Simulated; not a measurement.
Geometry optimisation: input, command and trajectory.

```yaml
crystal:
  lattice:
    - [5.5853087408, 0.0, 0.0]
    - [-2.7926543704, 4.8370192575, 0.0]
    - [0.0, 0.0, 9.7576722832]
  atoms:
    - { symbol: Fe, position: [0.3333333333, 0.6666666667, 0.25], spin: 4.13 }
    - { symbol: Fe, position: [0.6666666667, 0.3333333333, 0.75], spin: 4.13 }
    - { symbol: Cl, position: [0.0, 0.0, 0.25], spin: 0.33 }
    - { symbol: Cl, position: [0.0, 0.0, 0.75], spin: 0.33 }
    - { symbol: Cl, position: [0.3333333333, 0.6666666667, 0.5833], spin: 0.48 }
    - { symbol: Cl, position: [0.6666666667, 0.3333333333, 0.0833], spin: 0.48 }
    - { symbol: Cl, position: [0.3333333333, 0.6666666667, 0.9167], spin: 0.48 }
    - { symbol: Cl, position: [0.6666666667, 0.3333333333, 0.4167], spin: 0.48 }
basis:
  ecutwfc: 420
kpoints:
  mp_grid: { grid: [6, 6, 2] }
hamiltonian:
  xc: pbe
scf:
  occupations: { method: gaussian, width: 0.1 }
  lower_state_search: "off"
output:
  forces: true
  stress: true
  eigenvalues: true
  populations: true
magnetization:
  spin_polarized: true
relax:
  adjacent_minimum: "off"
  f_tol: 0.04
  max_steps: 70
  cell: { stress_tol: 0.4 }
```

```bash
dft run input.yaml --threads 1 --pin off --max-ram 2560MiB --backend cpu --events-out ev --progress --plain --runs-dir out
```

All numbers below come from an electronic-structure code, DFT PBE, scalar-relativistic, plane waves, PAW.

Of 24 frames 10 are shown, positions in Å and forces in eV/Å; the SCF threshold varies from step to step. Steps run on the plane waves of an earlier cell, with a Pulay correction in the pressure. The basis is chosen afresh for the last frame, the zero of the energies, and at times for earlier ones too; energy and pressure step there, also at an unchanged geometry. Here that happened at steps 19 (-30 meV/atom, 1.2 GPa), 24 (-4 meV/atom, 0.2 GPa); the frames before carry an error of that size. The end is built of layers, and without a dispersion correction their distances are poorly fixed.

```xyz
8
Lattice="5.5853 0.0000 0.0000 -2.7927 4.8370 0.0000 0.0000 0.0000 9.7577" Properties=species:S:1:pos:R:3:forces:R:3 pbc="T T T" step=1 free_energy_over_end_meV_per_atom=1134.82 pressure_GPa=-7.57
Fe    0.0000    3.2247    2.4394    0.0000    0.0000    0.0000
Fe    2.7927    1.6123    7.3183    0.0000    0.0000    0.0000
Cl    0.0000    0.0000    2.4394    0.0000    0.0000    0.0000
Cl    0.0000    0.0000    7.3183    0.0000    0.0000    0.0000
Cl    0.0000    3.2247    5.6917    0.0000    0.0000   -0.4534
Cl    2.7927    1.6123    0.8128    0.0000    0.0000   -0.4534
Cl    0.0000    3.2247    8.9449    0.0000    0.0000    0.4534
Cl    2.7927    1.6123    4.0660    0.0000    0.0000    0.4534
8
Lattice="5.0025 0.0000 0.0000 -2.5012 4.3323 0.0000 0.0000 0.0000 8.3266" Properties=species:S:1:pos:R:3:forces:R:3 pbc="T T T" step=4 free_energy_over_end_meV_per_atom=519.23 pressure_GPa=-5.09
Fe    0.0000    2.8882    2.0817    0.0000    0.0000    0.0000
Fe    2.5012    1.4441    6.2450    0.0000    0.0000    0.0000
Cl    0.0000    0.0000    2.0817    0.0000    0.0000    0.0000
Cl    0.0000    0.0000    6.2450    0.0000    0.0000    0.0000
Cl    0.0000    2.8882    4.6359    0.0000    0.0000   -0.9992
Cl    2.5012    1.4441    0.4726    0.0000    0.0000   -0.9992
Cl    0.0000    2.8882    7.8540    0.0000    0.0000    0.9992
Cl    2.5012    1.4441    3.6907    0.0000    0.0000    0.9992
8
Lattice="5.0271 0.0000 0.0000 -2.5135 4.3536 0.0000 0.0000 0.0000 7.8385" Properties=species:S:1:pos:R:3:forces:R:3 pbc="T T T" step=6 free_energy_over_end_meV_per_atom=340.19 pressure_GPa=0.99
Fe    0.0000    2.9024    1.9596    0.0000    0.0000    0.0000
Fe    2.5135    1.4512    5.8789    0.0000    0.0000    0.0000
Cl    0.0000    0.0000    1.9596    0.0000    0.0000    0.0000
Cl    0.0000    0.0000    5.8789    0.0000    0.0000    0.0000
Cl    0.0000    2.9024    4.1716    0.0000    0.0000   -0.5712
Cl    2.5135    1.4512    0.2523    0.0000    0.0000   -0.5712
Cl    0.0000    2.9024    7.5862    0.0000    0.0000    0.5712
Cl    2.5135    1.4512    3.6669    0.0000    0.0000    0.5712
8
Lattice="5.3153 0.0000 0.0000 -2.6577 4.6032 0.0000 0.0000 0.0000 8.6457" Properties=species:S:1:pos:R:3:forces:R:3 pbc="T T T" step=9 free_energy_over_end_meV_per_atom=282.38 pressure_GPa=0.27
Fe    0.0000    3.0688    2.1614    0.0000    0.0000    0.0000
Fe    2.6577    1.5344    6.4843    0.0000    0.0000    0.0000
Cl    0.0000    0.0000    2.1614    0.0000    0.0000    0.0000
Cl    0.0000    0.0000    6.4843    0.0000    0.0000    0.0000
Cl    0.0000    3.0688    4.2660    0.0000    0.0000    0.0013
Cl    2.6577    1.5344   -0.0569    0.0000    0.0000    0.0013
Cl    0.0000    3.0688    8.7025    0.0000    0.0000   -0.0013
Cl    2.6577    1.5344    4.3797    0.0000    0.0000   -0.0013
8
Lattice="5.3070 0.0000 0.0000 -2.6535 4.5960 0.0000 0.0000 0.0000 9.5955" Properties=species:S:1:pos:R:3:forces:R:3 pbc="T T T" step=11 free_energy_over_end_meV_per_atom=245.86 pressure_GPa=0.51
Fe    0.0000    3.0640    2.3989    0.0000    0.0000    0.0000
Fe    2.6535    1.5320    7.1966    0.0000    0.0000    0.0000
Cl    0.0000    0.0000    2.3989    0.0000    0.0000    0.0000
Cl    0.0000    0.0000    7.1966    0.0000    0.0000    0.0000
Cl    0.0000    3.0640    4.4725    0.0000    0.0000    0.3609
Cl    2.6535    1.5320   -0.3253    0.0000    0.0000    0.3609
Cl    0.0000    3.0640    9.9207    0.0000    0.0000   -0.3609
Cl    2.6535    1.5320    5.1230    0.0000    0.0000   -0.3609
8
Lattice="4.9274 0.0000 0.0000 -2.4637 4.2673 0.0000 0.0000 0.0000 11.0209" Properties=species:S:1:pos:R:3:forces:R:3 pbc="T T T" step=14 free_energy_over_end_meV_per_atom=137.04 pressure_GPa=0.34
Fe    0.0000    2.8449    2.7552    0.0000    0.0000    0.0000
Fe    2.4637    1.4224    8.2657    0.0000    0.0000    0.0000
Cl    0.0000    0.0000    2.7552    0.0000    0.0000    0.0000
Cl    0.0000    0.0000    8.2657    0.0000    0.0000    0.0000
Cl    0.0000    2.8449    4.8566    0.0000    0.0000   -0.0132
Cl    2.4637    1.4224   -0.6539    0.0000    0.0000   -0.0132
Cl    0.0000    2.8449   11.6747    0.0000    0.0000    0.0132
Cl    2.4637    1.4224    6.1643    0.0000    0.0000    0.0132
8
Lattice="4.6423 0.0000 0.0000 -2.3211 4.0203 0.0000 0.0000 0.0000 11.9710" Properties=species:S:1:pos:R:3:forces:R:3 pbc="T T T" step=16 free_energy_over_end_meV_per_atom=80.07 pressure_GPa=0.09
Fe    0.0000    2.6802    2.9927    0.0000    0.0000    0.0000
Fe    2.3211    1.3401    8.9782    0.0000    0.0000    0.0000
Cl    0.0000    0.0000    2.9927    0.0000    0.0000    0.0000
Cl    0.0000    0.0000    8.9782    0.0000    0.0000    0.0000
Cl    0.0000    2.6802    5.1124    0.0000    0.0000   -0.0509
Cl    2.3211    1.3401   -0.8730    0.0000    0.0000   -0.0509
Cl    0.0000    2.6802   12.8440    0.0000    0.0000    0.0509
Cl    2.3211    1.3401    6.8585    0.0000    0.0000    0.0509
8
Lattice="4.4865 0.0000 0.0000 -2.2432 3.8854 0.0000 0.0000 0.0000 12.3809" Properties=species:S:1:pos:R:3:forces:R:3 pbc="T T T" step=19 free_energy_over_end_meV_per_atom=41.35 pressure_GPa=1.29
Fe    0.0000    2.5903    3.0952    0.0000    0.0000    0.0000
Fe    2.2432    1.2951    9.2856    0.0000    0.0000    0.0000
Cl    0.0000    0.0000    3.0952    0.0000    0.0000    0.0000
Cl    0.0000    0.0000    9.2856    0.0000    0.0000    0.0000
Cl    0.0000    2.5903    5.2189    0.0000    0.0000   -0.0099
Cl    2.2432    1.2951   -0.9716    0.0000    0.0000   -0.0099
Cl    0.0000    2.5903   13.3524    0.0000    0.0000    0.0099
Cl    2.2432    1.2951    7.1620    0.0000    0.0000    0.0099
8
Lattice="4.4355 0.0000 0.0000 -2.2178 3.8413 0.0000 0.0000 0.0000 13.3566" Properties=species:S:1:pos:R:3:forces:R:3 pbc="T T T" step=21 free_energy_over_end_meV_per_atom=10.42 pressure_GPa=0.49
Fe    0.0000    2.5608    3.3392    0.0000    0.0000    0.0000
Fe    2.2178    1.2804   10.0175    0.0000    0.0000    0.0000
Cl    0.0000    0.0000    3.3392    0.0000    0.0000    0.0000
Cl    0.0000    0.0000   10.0175    0.0000    0.0000    0.0000
Cl    0.0000    2.5608    5.4746    0.0000    0.0000    0.0696
Cl    2.2178    1.2804   -1.2037    0.0000    0.0000    0.0696
Cl    0.0000    2.5608   14.5604    0.0000    0.0000   -0.0696
Cl    2.2178    1.2804    7.8820    0.0000    0.0000   -0.0696
8
Lattice="4.3881 0.0000 0.0000 -2.1941 3.8002 0.0000 0.0000 0.0000 14.1823" Properties=species:S:1:pos:R:3:forces:R:3 pbc="T T T" step=24 free_energy_over_end_meV_per_atom=0.00 pressure_GPa=0.15
Fe    0.0000    2.5335    3.5456    0.0000    0.0000    0.0000
Fe    2.1941    1.2667   10.6367    0.0000    0.0000    0.0000
Cl    0.0000    0.0000    3.5456    0.0000    0.0000    0.0000
Cl    0.0000    0.0000   10.6367    0.0000    0.0000    0.0000
Cl    0.0000    2.5335    5.6951    0.0000    0.0000   -0.0127
Cl    2.1941    1.2667   -1.3960    0.0000    0.0000   -0.0127
Cl    0.0000    2.5335   15.5783    0.0000    0.0000    0.0127
Cl    2.1941    1.2667    8.4872    0.0000    0.0000    0.0127
```

The start puts this composition into another compound's structure type, which needn't suit it. At the end the space group is P6_3/mmc (tolerance 0.05 Å).

Time: 7.5 min on 1 thread of Intel(R) Xeon(R) 6975P-C (Granite Rapids) (shared host), peak memory 0.74 GiB.

The k mesh is coarse. Moments started parallel, and an antiferromagnetic order may lie lower.